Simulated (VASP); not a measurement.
## CaO: relaxation of the atoms with PBE+D3(BJ)

Slab: CaO, a slab with vacuum.

```
CELL_PARAMETERS angstrom
3.38741 0.00000 0.00000
0.00000 4.79052 0.00000
0.00000 0.00000 25.85594
ATOMIC_POSITIONS crystal
Ca 0.00000 0.00000 0.27073
Ca 0.50000 0.50000 0.33624
Ca 0.00000 0.00000 0.40174
Ca 0.50000 0.50000 0.46725
Ca 0.00000 0.00000 0.53275
Ca 0.50000 0.50000 0.59826
Ca 0.00000 0.00000 0.66376
Ca 0.50000 0.50000 0.72927
O 0.00000 0.50000 0.27073
O 0.50000 0.00000 0.33624
O 0.00000 0.50000 0.40174
O 0.50000 0.00000 0.46725
O 0.00000 0.50000 0.53275
O 0.50000 0.00000 0.59826
O 0.00000 0.50000 0.66376
O 0.50000 0.00000 0.72927
```

The cell was built by a generator and needn't be a form met in nature.

```yaml
Program: VASP 6.6.1
Task: relaxation of the atoms
Functional: PBE
Dispersion: D3(BJ)
Potentials_or_basis: VASP PAW PBE potentials, release 64 (Ca_sv, O)
Cutoff: 520 eV
k_mesh: 8 × 6 × 1
Occupations: gaussian, width 0.03 eV
Spin: no spin polarisation
Dipole_correction: yes
Further_INCAR_settings: ALGO = Normal; EDIFF = 1e-06; IBRION = 2; EDIFFG = -0.01; NSW = 90
```

* Energy gained by relaxing: 17.9 meV/atom
* Ionic steps: 14
* Largest force after relaxing: 0.009 eV/Å
* Band gap on the k mesh: 2.22 eV, direct
* Dispersion energy per atom: -0.226 eV

Forces on the atoms (eV/Å):
```
Ca   0.000  0.000  0.001
Ca   0.000  0.000  0.005
Ca   0.000  0.000  0.002
Ca   0.000  0.000 -0.009
Ca   0.000  0.000  0.009
Ca   0.000  0.000 -0.002
Ca   0.000  0.000 -0.005
Ca   0.000  0.000 -0.001
O    0.000  0.000  0.007
O    0.000  0.000  0.008
O    0.000  0.000 -0.002
O    0.000  0.000  0.002
O    0.000  0.000 -0.002
O    0.000  0.000  0.002
O    0.000  0.000 -0.008
O    0.000  0.000 -0.007
```

The path:
```
step  energy change (eV)  largest force (eV/Å)  pressure (GPa)
   1              0.0000                0.8979           -1.34
   2             -0.1750                0.5271           -1.08
   3             -0.2720                0.2259           -0.50
   4             -0.2819                0.1072           -0.44
   5             -0.2822                0.1155           -0.42
   6             -0.2856                0.0364           -0.42
   7             -0.2858                0.0642           -0.42
   8             -0.2865                0.0346           -0.42
   9             -0.2867                0.0263           -0.42
  10             -0.2867                0.0282           -0.42
  11             -0.2868                0.0181           -0.41
  12             -0.2868                0.0189           -0.41
  13             -0.2868                0.0102           -0.40
  14             -0.2869                0.0093           -0.40
```

Final structure:
```cif
data_structure
_symmetry_space_group_name_H-M 'P 1'
_symmetry_Int_Tables_number 1
_cell_length_a 3.3874
_cell_length_b 4.7905
_cell_length_c 25.8559
_cell_angle_alpha 90.000
_cell_angle_beta 90.000
_cell_angle_gamma 90.000
_cell_volume 419.58
loop_
_atom_site_label
_atom_site_type_symbol
_atom_site_fract_x
_atom_site_fract_y
_atom_site_fract_z
_atom_site_occupancy
Ca1 Ca 0.00000 0.00000 0.27355 1
Ca2 Ca 0.50000 0.50000 0.33310 1
Ca3 Ca 0.00000 0.00000 0.40222 1
Ca4 Ca 0.50000 0.50000 0.46672 1
Ca5 Ca 0.00000 0.00000 0.53328 1
Ca6 Ca 0.50000 0.50000 0.59778 1
Ca7 Ca 0.00000 0.00000 0.66690 1
Ca8 Ca 0.50000 0.50000 0.72645 1
O1 O 0.00000 0.50000 0.27464 1
O2 O 0.50000 0.00000 0.33225 1
O3 O 0.00000 0.50000 0.40300 1
O4 O 0.50000 0.00000 0.46599 1
O5 O 0.00000 0.50000 0.53401 1
O6 O 0.50000 0.00000 0.59700 1
O7 O 0.00000 0.50000 0.66775 1
O8 O 0.50000 0.00000 0.72535 1
```

Levels at points of the mesh, in eV from the valence-band top:
```tsv
k point	band 60	band 61	band 62	band 63	band 64	band 65	band 66	band 67	band 68	band 69
(0.00, 0.00, 0.00)	-0.57	-0.41	-0.40	-0.01	0.00	2.22	2.26	3.30	3.66	3.95
(0.50, 0.00, 0.00)	-0.74	-0.45	-0.45	-0.29	-0.29	3.24	3.24	3.81	3.81	4.05
(0.00, 0.50, 0.00)	-1.09	-0.64	-0.64	-0.15	-0.15	2.95	2.95	4.00	4.00	4.57
(0.50, 0.50, 0.00)	-1.29	-0.92	-0.92	-0.50	-0.50	4.08	4.08	5.47	5.47	5.53
```

Wall time 17 min on 4 MPI ranks on Intel(R) Xeon(R) 6975P-C (Granite Rapids), with other jobs on the host, peak memory 0.8 GiB a rank.

As with any semilocal functional, this PBE gap is likely too small.
